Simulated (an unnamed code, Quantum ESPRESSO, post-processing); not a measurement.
# H-CC-F chair, 1 layer against a metal electrode, part 3 of 4

Aim: potential against charge for H-CC-F chair, 1 layer facing a metal electrode, and the capacitance that follows.

Quantum ESPRESSO 7.5; plane-wave DFT, PBE, GBRV ultrasoft pseudopotentials; geometry by the unnamed code with PAW datasets.

So far: Set-up; Relaxation with the unnamed code; Ground state: charge -0.0163 e a cell; Ground state: charge -0.0082 e a cell.

### Step 5. Self-consistent run

q2.in

```
&control
  prefix = 'q2'
  outdir = './out'
  pseudo_dir = './pseudo'
  calculation = 'scf'
  tprnfor = .true.
/
&system
  ibrav = 0
  nat = 4
  ntyp = 3
  ecutwfc = 40
  ecutrho = 200
  occupations = 'smearing'
  smearing = 'fd'
  degauss = 0.004
  assume_isolated = 'esm'
  esm_bc = 'bc3'
  tot_charge = 0.0
/
&electrons
  conv_thr = 1e-08
  mixing_beta = 0.4
  electron_maxstep = 120
  mixing_mode = 'local-TF'
  startingpot = 'file'
/
ATOMIC_SPECIES
  F   18.9984  f_pbe_v1.4.uspp.F.UPF
  C   12.0110  c_pbe_v1.2.uspp.F.UPF
  H   1.0080  h_pbe_v1.4.uspp.F.UPF
CELL_PARAMETERS angstrom
  2.57323350630344 0.00000000000000 -0.00000000000000
  -1.28661675315172 2.22848558632808 0.00000000000000
  -0.00000000000000 0.00000000000000 18.90666666670000
ATOMIC_POSITIONS crystal
  F   0.666666666667 0.333333333333 0.080528096254
  C   0.666666666667 0.333333333333 0.153207239815
  C   0.333333333333 0.666666666667 0.178369670828
  H   0.333333333333 0.666666666667 0.236820281743
K_POINTS automatic
  36 36 1 0 0 0
```

On the command line:

```bash
$ cp -r out/q1.save out/q2.save
$ OMP_NUM_THREADS=1 mpirun -n 4 pw.x -nk 4 -in q2.in > q2.out
```

The log of the run:

```text
[banner, memory and clock lines left out]
Program PWSCF v.7.5 starts
[...]
Message from routine setup:
[...]
number of electrons       =        16.00
     number of Kohn-Sham states=           12
     kinetic-energy cutoff     =      40.0000  Ry
     charge density cutoff     =     200.0000  Ry
[...]
number of k points=   127  Fermi-Dirac smearing, width (Ry)=  0.0040
[...]
Dense  grid:    34733 G-vectors     FFT dimensions: (  24,  24, 162)
[...]
The initial density is read from file :
[...]
negative rho (up, down):  1.477E-04 0.000E+00
     Starting wfcs are   13 randomized atomic wfcs
[...]
negative rho (up, down):  1.081E-04 0.000E+00
[...]
estimated scf accuracy    <       0.00206842 Ry
[...]
negative rho (up, down):  1.460E-04 0.000E+00
[...]
estimated scf accuracy    <       0.00131903 Ry
[...]
negative rho (up, down):  1.352E-04 0.000E+00
[...]
estimated scf accuracy    <       0.00021329 Ry
[...]
negative rho (up, down):  1.081E-04 0.000E+00
[...]
estimated scf accuracy    <       0.00004543 Ry
[...]
negative rho (up, down):  5.125E-05 0.000E+00
[...]
estimated scf accuracy    <       0.00003316 Ry
[...]
negative rho (up, down):  3.066E-05 0.000E+00
[...]
estimated scf accuracy    <       0.00001624 Ry
[...]
negative rho (up, down):  2.433E-05 0.000E+00
[...]
estimated scf accuracy    <       0.00000814 Ry
[...]
negative rho (up, down):  1.207E-04 0.000E+00
[...]
estimated scf accuracy    <       0.00000852 Ry
[...]
negative rho (up, down):  1.551E-04 0.000E+00
[...]
estimated scf accuracy    <       0.00000197 Ry
[...]
negative rho (up, down):  1.798E-04 0.000E+00
[...]
estimated scf accuracy    <       0.00000051 Ry
[...]
negative rho (up, down):  1.737E-04 0.000E+00
[...]
estimated scf accuracy    <       0.00000070 Ry
[...]
negative rho (up, down):  1.732E-04 0.000E+00
[...]
estimated scf accuracy    <       0.00000026 Ry
[...]
negative rho (up, down):  1.825E-04 0.000E+00
[...]
estimated scf accuracy    <       0.00000003 Ry
[...]
negative rho (up, down):  1.935E-04 0.000E+00
[...]
estimated scf accuracy    <       0.00000002 Ry
[...]
negative rho (up, down):  1.974E-04 0.000E+00
[...]
estimated scf accuracy    <       0.00000001 Ry
[...]
negative rho (up, down):  1.990E-04 0.000E+00
[...]
the Fermi energy is    -2.2223 ev
!    total energy              =     -72.73754533 Ry
     estimated scf accuracy    <          2.5E-09 Ry
     smearing contrib. (-TS)   =      -0.00000000 Ry
     internal energy E=F+TS    =     -72.73754533 Ry
[...]
one-electron contribution =   -3793.13566852 Ry
     hartree contribution      =    1900.48338389 Ry
     xc contribution           =     -17.31847460 Ry
     ewald contribution        =    1837.23321391 Ry
     convergence has been achieved in  16 iterations
     negative rho (up, down):  1.990E-04 0.000E+00
[...]
Total force =     0.015685     Total SCF correction =     0.000158
[...]
```

This step gave:

| Quantity | Value |
| --- | --- |
| Fermi energy | -2.222 eV |
| vacuum line at the lower end of the cell, over the Fermi level | 7.115 eV |
| slope of the potential above | -1.16e-4 eV/Å |
| vacuum line at the upper end of the cell, over the Fermi level | 2.222 eV |

The run needed 16 iterations to bring the estimated error under 1e-08 Ry.

### Step 6. SCF with pw.x: charge 0.0082 e

q3.in, as its differences from the input of step 5:

```diff
@@ -1,3 +1,3 @@
 &control
-  prefix = 'q2'
+  prefix = 'q3'
   outdir = './out'
@@ -18,3 +18,3 @@
   esm_bc = 'bc3'
-  tot_charge = 0.0
+  tot_charge = 0.0082
 /
```

On the command line:

```bash
$ cp -r out/q2.save out/q3.save
$ OMP_NUM_THREADS=1 mpirun -n 4 pw.x -nk 4 -in q3.in > q3.out
```

The log of the run:

```text
[banner, memory and clock lines left out]
Program PWSCF v.7.5 starts
[...]
Message from routine setup:
[...]
number of electrons       =        15.99
     number of Kohn-Sham states=           12
     kinetic-energy cutoff     =      40.0000  Ry
     charge density cutoff     =     200.0000  Ry
[...]
number of k points=   127  Fermi-Dirac smearing, width (Ry)=  0.0040
[...]
Dense  grid:    34733 G-vectors     FFT dimensions: (  24,  24, 162)
[...]
The initial density is read from file :
[...]
negative rho (up, down):  1.989E-04 0.000E+00
     Starting wfcs are   13 randomized atomic wfcs
[...]
negative rho (up, down):  1.673E-04 0.000E+00
[...]
estimated scf accuracy    <       0.00140268 Ry
[...]
negative rho (up, down):  2.437E-04 0.000E+00
[...]
estimated scf accuracy    <       0.00089025 Ry
[...]
negative rho (up, down):  2.700E-04 0.000E+00
[...]
estimated scf accuracy    <       0.00015303 Ry
[...]
negative rho (up, down):  2.196E-04 0.000E+00
[...]
estimated scf accuracy    <       0.00002928 Ry
[...]
negative rho (up, down):  1.497E-04 0.000E+00
[...]
estimated scf accuracy    <       0.00001105 Ry
[...]
negative rho (up, down):  1.376E-04 0.000E+00
[...]
estimated scf accuracy    <       0.00000583 Ry
[...]
negative rho (up, down):  1.113E-04 0.000E+00
[...]
estimated scf accuracy    <       0.00000121 Ry
[...]
negative rho (up, down):  1.161E-04 0.000E+00
[...]
estimated scf accuracy    <       0.00000214 Ry
[...]
negative rho (up, down):  1.494E-04 0.000E+00
[...]
estimated scf accuracy    <       0.00000092 Ry
[...]
negative rho (up, down):  1.536E-04 0.000E+00
[...]
estimated scf accuracy    <       0.00000012 Ry
[...]
negative rho (up, down):  1.583E-04 0.000E+00
[...]
estimated scf accuracy    <       0.00000016 Ry
[...]
negative rho (up, down):  1.848E-04 0.000E+00
[...]
estimated scf accuracy    <       0.00000005 Ry
[...]
negative rho (up, down):  1.872E-04 0.000E+00
[...]
estimated scf accuracy    <       0.00000006 Ry
[...]
negative rho (up, down):  1.973E-04 0.000E+00
[...]
estimated scf accuracy    <       0.00000001 Ry
[...]
negative rho (up, down):  2.014E-04 0.000E+00
[...]
the Fermi energy is    -4.8245 ev
!    total energy              =     -72.73504523 Ry
     estimated scf accuracy    <          6.4E-10 Ry
     smearing contrib. (-TS)   =      -0.00009331 Ry
     internal energy E=F+TS    =     -72.73495192 Ry
[...]
one-electron contribution =   -3791.68746202 Ry
     hartree contribution      =    1899.03224809 Ry
     xc contribution           =     -17.31295190 Ry
     ewald contribution        =    1837.23321391 Ry
     convergence has been achieved in  15 iterations
     negative rho (up, down):  2.014E-04 0.000E+00
[...]
Total force =     0.014743     Total SCF correction =     0.000025
[...]
```

Numbers from this step:

```
Fermi energy                                                   : -4.824 eV
vacuum line at the lower end of the cell, over the Fermi level : 8.468 eV
slope of the potential above                                   : 0.2586 eV/Å
vacuum line at the upper end of the cell, over the Fermi level : 4.824 eV
```

The electrode's potential over the Fermi level goes from 2.222 to 4.824 eV, the far face's from 7.115 to 8.468 eV. The neutral sheet has a gap, in which the smearing places the Fermi level.

### Step 7. Ground state: charge 0.0163 e

q4.in, as its differences from the input of step 6:

```diff
@@ -1,3 +1,3 @@
 &control
-  prefix = 'q3'
+  prefix = 'q4'
   outdir = './out'
@@ -18,3 +18,3 @@
   esm_bc = 'bc3'
-  tot_charge = 0.0082
+  tot_charge = 0.0163
 /
```

On the command line:

```bash
$ cp -r out/q3.save out/q4.save
$ OMP_NUM_THREADS=1 mpirun -n 4 pw.x -nk 4 -in q4.in > q4.out
```

The log of the run:

```text
[banner, memory and clock lines left out]
Program PWSCF v.7.5 starts
[...]
Message from routine setup:
[...]
number of electrons       =        15.98
     number of Kohn-Sham states=           12
     kinetic-energy cutoff     =      40.0000  Ry
     charge density cutoff     =     200.0000  Ry
[...]
number of k points=   127  Fermi-Dirac smearing, width (Ry)=  0.0040
[...]
Dense  grid:    34733 G-vectors     FFT dimensions: (  24,  24, 162)
[...]
The initial density is read from file :
[...]
negative rho (up, down):  2.013E-04 0.000E+00
     Starting wfcs are   13 randomized atomic wfcs
[...]
negative rho (up, down):  1.665E-04 0.000E+00
[...]
estimated scf accuracy    <       0.00135833 Ry
[...]
negative rho (up, down):  2.068E-04 0.000E+00
[...]
estimated scf accuracy    <       0.00085474 Ry
[...]
negative rho (up, down):  2.534E-04 0.000E+00
[...]
estimated scf accuracy    <       0.00014458 Ry
[...]
negative rho (up, down):  2.087E-04 0.000E+00
[...]
estimated scf accuracy    <       0.00002833 Ry
[...]
negative rho (up, down):  1.520E-04 0.000E+00
[...]
estimated scf accuracy    <       0.00000968 Ry
[...]
negative rho (up, down):  1.401E-04 0.000E+00
[...]
estimated scf accuracy    <       0.00000442 Ry
[...]
negative rho (up, down):  1.185E-04 0.000E+00
[...]
estimated scf accuracy    <       0.00000104 Ry
[...]
negative rho (up, down):  1.224E-04 0.000E+00
[...]
estimated scf accuracy    <       0.00000159 Ry
[...]
negative rho (up, down):  1.534E-04 0.000E+00
[...]
estimated scf accuracy    <       0.00000062 Ry
[...]
negative rho (up, down):  1.554E-04 0.000E+00
[...]
estimated scf accuracy    <       0.00000013 Ry
[...]
negative rho (up, down):  1.676E-04 0.000E+00
[...]
estimated scf accuracy    <       0.00000009 Ry
[...]
negative rho (up, down):  1.899E-04 0.000E+00
[...]
estimated scf accuracy    <       0.00000018 Ry
[...]
negative rho (up, down):  1.987E-04 0.000E+00
[...]
estimated scf accuracy    <       0.00000002 Ry
[...]
negative rho (up, down):  1.947E-04 0.000E+00
[...]
estimated scf accuracy    <       0.00000004 Ry
[...]
negative rho (up, down):  2.035E-04 0.000E+00
[...]
the Fermi energy is    -6.1024 ev
!    total energy              =     -72.73179048 Ry
     estimated scf accuracy    <          2.3E-09 Ry
     smearing contrib. (-TS)   =      -0.00014129 Ry
     internal energy E=F+TS    =     -72.73164919 Ry
[...]
one-electron contribution =   -3790.24989810 Ry
     hartree contribution      =    1897.59241637 Ry
     xc contribution           =     -17.30738137 Ry
     ewald contribution        =    1837.23321391 Ry
     convergence has been achieved in  15 iterations
     negative rho (up, down):  2.035E-04 0.000E+00
[...]
Total force =     0.014305     Total SCF correction =     0.000098
[...]
```

This step gave:

- Fermi energy: -6.102 eV
- vacuum line at the lower end of the cell, over the Fermi level: 8.506 eV
- slope of the potential above: 0.5141 eV/Å
- vacuum line at the upper end of the cell, over the Fermi level: 6.102 eV

The electrode's potential over the Fermi level goes from 4.824 to 6.102 eV, the far face's from 8.468 to 8.506 eV.

### Step 8. Ground state: charge 0.0327 e

q5.in, as its differences from the input of step 7:

```diff
@@ -1,3 +1,3 @@
 &control
-  prefix = 'q4'
+  prefix = 'q5'
   outdir = './out'
@@ -18,3 +18,3 @@
   esm_bc = 'bc3'
-  tot_charge = 0.0163
+  tot_charge = 0.0327
 /
```

On the command line:

```bash
$ cp -r out/q4.save out/q5.save
$ OMP_NUM_THREADS=1 mpirun -n 4 pw.x -nk 4 -in q5.in > q5.out
```

The log of the run:

```text
[banner, memory and clock lines left out]
Program PWSCF v.7.5 starts
[...]
Message from routine setup:
[...]
number of electrons       =        15.97
     number of Kohn-Sham states=           12
     kinetic-energy cutoff     =      40.0000  Ry
     charge density cutoff     =     200.0000  Ry
[...]
number of k points=   127  Fermi-Dirac smearing, width (Ry)=  0.0040
[...]
Dense  grid:    34733 G-vectors     FFT dimensions: (  24,  24, 162)
[...]
The initial density is read from file :
[...]
negative rho (up, down):  2.033E-04 0.000E+00
     Starting wfcs are   13 randomized atomic wfcs
[...]
negative rho (up, down):  1.617E-04 0.000E+00
[...]
estimated scf accuracy    <       0.00525832 Ry
[...]
negative rho (up, down):  3.597E-04 0.000E+00
[...]
estimated scf accuracy    <       0.00337512 Ry
[...]
negative rho (up, down):  5.091E-04 0.000E+00
[...]
estimated scf accuracy    <       0.00054887 Ry
[...]
negative rho (up, down):  3.951E-04 0.000E+00
[...]
estimated scf accuracy    <       0.00008190 Ry
[...]
negative rho (up, down):  2.658E-04 0.000E+00
[...]
estimated scf accuracy    <       0.00004253 Ry
[...]
negative rho (up, down):  2.127E-04 0.000E+00
[...]
estimated scf accuracy    <       0.00002199 Ry
[...]
negative rho (up, down):  1.085E-04 0.000E+00
[...]
estimated scf accuracy    <       0.00000925 Ry
[...]
negative rho (up, down):  8.588E-05 0.000E+00
[...]
estimated scf accuracy    <       0.00000345 Ry
[...]
negative rho (up, down):  9.267E-05 0.000E+00
[...]
estimated scf accuracy    <       0.00000209 Ry
[...]
negative rho (up, down):  1.163E-04 0.000E+00
[...]
estimated scf accuracy    <       0.00000059 Ry
[...]
negative rho (up, down):  1.650E-04 0.000E+00
[...]
estimated scf accuracy    <       0.00000033 Ry
[...]
negative rho (up, down):  1.783E-04 0.000E+00
[...]
estimated scf accuracy    <       0.00000030 Ry
[...]
negative rho (up, down):  1.890E-04 0.000E+00
[...]
estimated scf accuracy    <       0.00000002 Ry
[...]
negative rho (up, down):  1.980E-04 0.000E+00
[...]
estimated scf accuracy    <       0.00000002 Ry
[...]
negative rho (up, down):  2.033E-04 0.000E+00
[...]
estimated scf accuracy    <       0.00000001 Ry
[...]
negative rho (up, down):  2.071E-04 0.000E+00
[...]
the Fermi energy is    -8.6735 ev
!    total energy              =     -72.72288372 Ry
     estimated scf accuracy    <          3.3E-09 Ry
     smearing contrib. (-TS)   =      -0.00019676 Ry
     internal energy E=F+TS    =     -72.72268696 Ry
[...]
one-electron contribution =   -3787.31742797 Ry
     hartree contribution      =    1894.65741890 Ry
     xc contribution           =     -17.29589180 Ry
     ewald contribution        =    1837.23321391 Ry
     convergence has been achieved in  16 iterations
     negative rho (up, down):  2.071E-04 0.000E+00
[...]
Total force =     0.014805     Total SCF correction =     0.000164
[...]
```

This step gave:

```
Fermi energy                                                   : -8.674 eV
vacuum line at the lower end of the cell, over the Fermi level : 8.549 eV
slope of the potential above                                   : 1.031 eV/Å
vacuum line at the upper end of the cell, over the Fermi level : 8.673 eV
```

The electrode's potential over the Fermi level goes from 6.102 to 8.673 eV, the far face's from 8.506 to 8.549 eV.

Gauss's law asks for a slope of 180.95 q/A = 1.032 eV/Å in the gap; the run gives 1.031.

Each curve counts from the Fermi level of its own run.

The runs together. Potential energy against z:

```tsv
z (Å)	potential at 0 e (eV)	potential at 0.0082 e (eV)	potential at 0.0163 e (eV)	potential at 0.0327 e (eV)
-9	7.11	8.47	8.51	8.55
-8	7.11	8.47	8.51	8.55
-7	7.11	8.47	8.51	8.55
-6	7.11	8.47	8.51	8.55
-5	7.11	8.47	8.51	8.55
-4	7.11	8.47	8.51	8.55
-3	7.11	8.47	8.51	8.55
-2	7.11	8.47	8.51	8.55
-1	7.11	8.47	8.51	8.55
0	7.08	8.43	8.47	8.51
1	3.52	4.87	4.91	4.95
2	-1.69	-0.331	-0.288	-0.237
3	-20.0	-18.7	-18.6	-18.5
4	-2.34	-0.933	-0.843	-0.693
5	1.18	2.67	2.86	3.20
6	2.18	3.89	4.29	5.09
7	2.22	4.19	4.84	6.14
8	2.22	4.45	5.35	7.17
9	2.22	4.71	5.87	8.20
```

### Step 9. Potential against charge, and the capacitance

The electrode's potential less the Fermi level by charge of the slab:

```tsv
charge of the slab (1e13 e/cm²)	electrode's potential less the Fermi level (eV)
0.00	2.22
1.43	4.82
2.84	6.10
5.70	8.67
```

Slopes between neighbouring charges; a slope that includes zero charge spans the gap. Differential capacitance against charge of the slab:

```tsv
charge of the slab (1e13 e/cm²)	differential capacitance (μF/cm²)
0.71	0.880
2.14	1.77
4.27	1.78
```

(Part 3 of 4 ends here.)

[Logs are printed without paths, hosts, clocks, repeated set-up lines and the standing remarks that a program may print on its own settings, such as how far it seeks lower states.]

[Hosts, paths, dates, database ids (printed as entryN), source tags and the programs' standing remarks are cut or masked in the printed files.]

[Maps of the electrostatic potential energy from the unnamed code leave out the sawtooth potential of an applied field or a dipole correction, so their vacuum need not be flat; planar profiles and work functions include it.]
